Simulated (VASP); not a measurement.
A run of VASP 6.6.1:

The input INCAR:

```
  ALGO = Normal
  EDIFF = 1E-7
  ENCUT = 520
  GGA = PE
  ISIF = 2
  ISMEAR = -1
  LASPH = True
  LCHARG = False
  LREAL = False
  LWAVE = False
  NBANDS = 20
  NELM = 60
  PREC = Accurate
  SIGMA = 0.05
```

File KPOINTS:

```
k-points
0
Gamma
  10 10 4
```

File POSCAR:

```
GeS2
1.0
    2.5629000000      0.0000000000      0.0000000000
    0.0000000000      2.5629000000      0.0000000000
    0.0000000000      0.0000000000      8.2618200000
Ge S
1 2
Direct
   -0.0035320000      0.0175300000      0.0051560000
    0.0015600000     -0.0108500000      0.6961680000
    0.0111690000      0.0214500000      0.3044050000
```

Potentials or basis: VASP PAW PBE potentials, release 64 (Ge_d, S).

Launch:

```bash
$ cat potpaw_PBE.64/Ge_d/POTCAR potpaw_PBE.64/S/POTCAR > POTCAR
$ mpirun -np 1 vasp_std > vasp.out
```

Hardware: 1 thread of Intel(R) Xeon(R) 6975P-C (Granite Rapids) (shared host).

Estimate the wall time of this run.

Run time: 96 s on 1 thread of Intel(R) Xeon(R) 6975P-C (Granite Rapids), with other jobs on the host, peak memory 0.31 GiB. Counts: scf iterations 15, k points 204.
